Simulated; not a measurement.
## Time and memory for SiO2

```yaml
crystal:
  lattice:
    - [4.775, 0.0, 0.0]
    - [-2.3875, 4.1352713031, 0.0]
    - [0.0, 0.0, 5.198508]
  atoms:
    - { symbol: Si, position: [0.4550976902, 0.0, 0.8333333333] }
    - { symbol: Si, position: [0.0, 0.4550976902, 0.1666666667] }
    - { symbol: Si, position: [0.5449023098, 0.5449023098, 0.5] }
    - { symbol: O, position: [0.4030887328, 0.2910148731, 0.7334558888] }
    - { symbol: O, position: [0.2910148731, 0.4030887328, 0.2665441112] }
    - { symbol: O, position: [0.7089851269, 0.1120738597, 0.0667892221] }
    - { symbol: O, position: [0.5969112672, 0.8879261403, 0.5998774446] }
    - { symbol: O, position: [0.8879261403, 0.5969112672, 0.4001225554] }
    - { symbol: O, position: [0.1120738597, 0.7089851269, 0.9332107779] }
kpoints:
  mp_grid: { grid: [7, 7, 6] }
scf:
  occupations: { method: fermi_dirac, width: 0.02 }
hamiltonian:
  xc: pbe
  pseudopotentials: { kind: paw }
output:
  forces: true
  stress: true
  populations: true
  efg: { quadrupole_moments_barn: { O: -0.02558 }, contact_densities: true }
relax:
  f_tol: 0.02
  max_steps: 60
```

```sh
dft run input.yaml --threads 4 --pin off --max-ram 8192MiB --backend cpu --events-out ev --progress --plain --runs-dir out
```

It runs on 4 threads of Intel Xeon Platinum 8488C (Sapphire Rapids) (x86_64; 16 cores open to the job, memory cap 8.0 GiB, no GPU), a shared host with a load of 0.3 a core.

Task: Estimate the wall time and the peak memory.

Result: About 7.9 s of wall time (28 s of CPU time) and 0.53 GiB. The run holds 48 valence electrons in 33 bands, about 1991 plane waves a k-point and 40 irreducible k-points, and took 18 SCF iterations, over 4 ionic steps. Times on a shared host vary by tens of per cent.
